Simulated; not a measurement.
# Optical constants of MgBrF

The calculation used DFT PBE+D3(BJ), scalar-relativistic, plane waves, PAW. Plane waves to 420 eV; Γ-centred k mesh 9×9×6; Gaussian smearing of 0.01 eV. No spin polarisation.

Equilibrium structure at this level:
```
Mg Br F
1.0
     3.49324    0.00000    0.00000
    -1.74662    3.02524    0.00000
     0.00000    0.00000    5.09303
Mg Br F
1 1 1
Direct
  0.00000 0.00000 0.93367
  0.33333 0.66667 0.26811
  0.66667 0.33333 0.79822
```

The cell was built by swapping an element in a database structure (itself possibly hypothetical) and relaxing; it need not be the stable form of this composition.

Independent-particle response (no local fields, no excitons) on a 12×12×8 mesh, broadened by 0.1 eV. Light polarised along x. The bands above those solved add 0.11 to ε₁ at zero frequency; that share is added as a constant.

Problem. Tabulate ε₁ and ε₂ against photon energy.

Solution.
```tsv
E (eV)	ε₁	ε₂
0.3	3.42	0.00
0.6	3.43	0.00
0.9	3.45	0.00
1.2	3.47	0.00
1.5	3.51	0.00
1.8	3.55	0.00
2.1	3.61	0.00
2.4	3.71	0.00
2.7	3.82	0.18
3.0	3.76	0.24
3.3	3.76	0.24
3.6	3.79	0.23
3.9	3.86	0.21
4.2	3.95	0.20
4.5	4.07	0.19
4.8	4.21	0.18
5.1	4.40	0.18
5.4	4.65	0.18
5.7	4.99	0.19
6.0	5.46	0.30
6.3	5.97	0.39
6.6	7.12	0.59
6.9	8.57	2.63
7.2	8.66	4.55
7.5	6.82	6.88
7.8	5.78	8.68
8.1	0.73	9.26
8.4	-0.11	5.36
8.7	0.58	4.00
9.0	1.14	3.86
9.3	1.07	3.76
9.6	1.29	3.69
9.9	2.51	3.92
10.2	0.73	5.25
10.5	-0.39	4.17
10.8	-0.30	3.80
11.1	-0.41	3.24
11.4	-0.35	2.97
11.7	-0.35	2.56
12.0	0.14	2.43
```

Problem. Where is the highest local maximum of ε₂ between 0.3 and 12 eV?

Solution. At 8.0 eV, where ε₂ = 9.8.

Problem. How do the static value and the gaps compare?

Solution. ε₁(0) = 3.42; on the self-consistent k mesh the Kohn–Sham gap is 2.55 eV and the least direct gap 2.55 eV.

The PBE+D3(BJ) single point behind this (3 atoms in its input) took 85 s on one thread (processor not recorded). The program was a development build.
